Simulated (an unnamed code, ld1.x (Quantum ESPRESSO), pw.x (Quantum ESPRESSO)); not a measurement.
pw.x on diamond Si: one setting changed

Potential: norm-conserving Troullier–Martins (Kleinman–Bylander form), ld1.x (Quantum ESPRESSO) 7.5, PBE; core [Ne], reference 3s2 3p2; waves: 3p (bound): rc 1.90 bohr; 3d channel at 0.2 Ry: rc 1.70 bohr; 3s (bound): rc 2.00 bohr; local part: the s channel; core correction: Bessel-smoothed model core inside 1.70 bohr.

The reference run (k-mesh 8³, cutoffs 50/200 Ry, Fermi–Dirac 0.01 Ry, mixing_beta 0.4, conv_thr 1e-9, no spin) gives -0.52 GPa at 20.463 Å³/atom, where all-electron LAPW gives -0.05 GPa. This run, with its own iteration cap, changes tot_charge to -2, a wrong or extreme entry chosen on purpose.

```
&control
  calculation='scf', prefix='x', pseudo_dir='./', outdir='./tmp', tstress=.true., disk_io='none'
/
&system
  ibrav=0, nat=2, ntyp=1, ecutwfc=50, ecutrho=200, nbnd=11,
  occupations='smearing', smearing='fd', degauss=0.01, tot_charge=-2
/
&electrons
  conv_thr=1e-09, mixing_beta=0.4, electron_maxstep=70
/
ATOMIC_SPECIES
Si 1.0 Si.UPF
CELL_PARAMETERS angstrom
  0.00000000 2.73520428 2.73520428
  2.73520428 0.00000000 2.73520428
  2.73520428 2.73520428 0.00000000
ATOMIC_POSITIONS crystal
Si 0.0000 0.0000 0.0000
Si 0.2500 0.2500 0.2500
K_POINTS automatic
8 8 8 0 0 0
```

```bash
pw.x < Si.scf.in > Si.scf.out
```

**Question.** How does the run end?

**Answer.** It converges in 7 iterations; the free energy moves by +7.58 eV/atom and the pressure by +80.90 GPa. The cell is charged against a uniform background, so energy and pressure depend on the zero of the potential and are not those of the crystal.

```
Message from routine setup:
     using ibrav=0 with symmetry is DISCOURAGED, use correct ibrav instead
     lattice parameter (alat)  =       7.3098  a.u.
     unit-cell volume          =     276.1823 (a.u.)^3
     number of electrons       =        10.00
     number of Kohn-Sham states=           11
     kinetic-energy cutoff     =      50.0000  Ry
     charge density cutoff     =     200.0000  Ry
     scf convergence threshold =      1.0E-09
     Exchange-correlation= PBE
     number of k points=    29  Fermi-Dirac smearing, width (Ry)=  0.0100
     iteration #  1     ecut=    50.00 Ry     beta= 0.40
     total energy              =     -15.99674604 Ry
     estimated scf accuracy    <       0.03443548 Ry
     iteration #  2     ecut=    50.00 Ry     beta= 0.40
     total energy              =     -15.99512051 Ry
     estimated scf accuracy    <       0.00797052 Ry
     iteration #  3     ecut=    50.00 Ry     beta= 0.40
     total energy              =     -15.99569681 Ry
     estimated scf accuracy    <       0.00041072 Ry
     iteration #  4     ecut=    50.00 Ry     beta= 0.40
     total energy              =     -15.99572519 Ry
     estimated scf accuracy    <       0.00000077 Ry
     iteration #  5     ecut=    50.00 Ry     beta= 0.40
     total energy              =     -15.99572615 Ry
     estimated scf accuracy    <       0.00000015 Ry
     iteration #  6     ecut=    50.00 Ry     beta= 0.40
     total energy              =     -15.99572616 Ry
     estimated scf accuracy    <          3.7E-09 Ry
     iteration #  7     ecut=    50.00 Ry     beta= 0.40
     the Fermi energy is     8.0250 ev
!    total energy              =     -15.99572616 Ry
     estimated scf accuracy    <          3.3E-11 Ry
     smearing contrib. (-TS)   =      -0.00611158 Ry
     The total energy is F=E-TS. E is the sum of the following terms:
     one-electron contribution =       7.33441698 Ry
     hartree contribution      =       1.13634080 Ry
     xc contribution           =      -7.78551825 Ry
     ewald contribution        =     -16.67485410 Ry
     convergence has been achieved in   7 iterations
          total   stress  (Ry/bohr**3)                   (kbar)     P=      803.78
     Message from routine punch:
     Nothing written, as per user request (disk_io='none')
```

The run took about 7.9 s on one core of a shared host (Neoverse-V1, 32 threads, 247 GiB, load 9).
